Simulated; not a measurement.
Level of theory: DFT PBE, scalar-relativistic, plane waves, PAW. Settings: cutoff 420 eV, Γ-centred meshes spaced at most about 0.3 Å⁻¹, and about 0.25 Å⁻¹ or finer for metals (2π included), Gaussian smearing. No spin polarisation.

These are static total energies at zero pressure.

**Question.** Which of these relaxed structures of Sn3SbSe is the lowest in energy?
A.

```
CELL_PARAMETERS angstrom
5.54310 0.00000 0.00000
0.00000 5.54310 0.00000
0.00000 0.00000 5.54310
ATOMIC_POSITIONS crystal
Sn 0.50000 0.00000 0.00000
Sn 0.00000 0.50000 0.00000
Sn 0.00000 0.00000 0.50000
Sb 0.50000 0.50000 0.50000
Se 0.00000 0.00000 0.00000
```

B.

```
CELL_PARAMETERS angstrom
5.76238 0.00000 0.00000
0.00000 5.76238 0.00000
0.00000 0.00000 5.76238
ATOMIC_POSITIONS crystal
Sn 0.00000 0.50000 0.50000
Sn 0.50000 0.00000 0.50000
Sn 0.50000 0.50000 0.00000
Sb 0.50000 0.50000 0.50000
Se 0.00000 0.00000 0.00000
```

C.

```
CELL_PARAMETERS angstrom
6.00566 0.00000 0.00000
0.00000 6.00566 0.00000
0.00000 0.00000 5.49348
ATOMIC_POSITIONS crystal
Sn 0.50000 0.00000 0.00000
Sn 0.00000 0.50000 0.00000
Sn 0.50000 0.50000 0.00000
Sb 0.00000 0.00000 0.00000
Se 0.00000 0.00000 0.50000
```

**Answer.** A. The next of these, C, lies 48 meV/atom higher. Forms: A antiperovskite type, Pm-3m; C P4/mmm; B antiperovskite type, Pm-3m. Counting Sb or Se atoms around Sn (for each partner element, those within 1.25 times its shortest distance or 1.15 times the sum of covalent radii, where it is the nearest in units of that sum or under 1.3; the shortest distance is added where it is long for a bond; a slash parts the counts of unlike sites): A has Sn 2; C has Sn 2/4 from 4.2 Å; B has Sn 2. All come from invented guesses. The lowest form computed isn't among them: it has space group R3m (No. 160), 36.4 Å³/atom and lies 225 meV/atom below the best shown. Even the lowest of the cells shown lies +0.34 eV/atom against the elements.

These runs have no spin–orbit coupling, which can matter for Sb. Cells relaxed within their symmetry can be saddle points. Some structure types and database cells were kept out of the candidates from the start, so a known form may be missing.
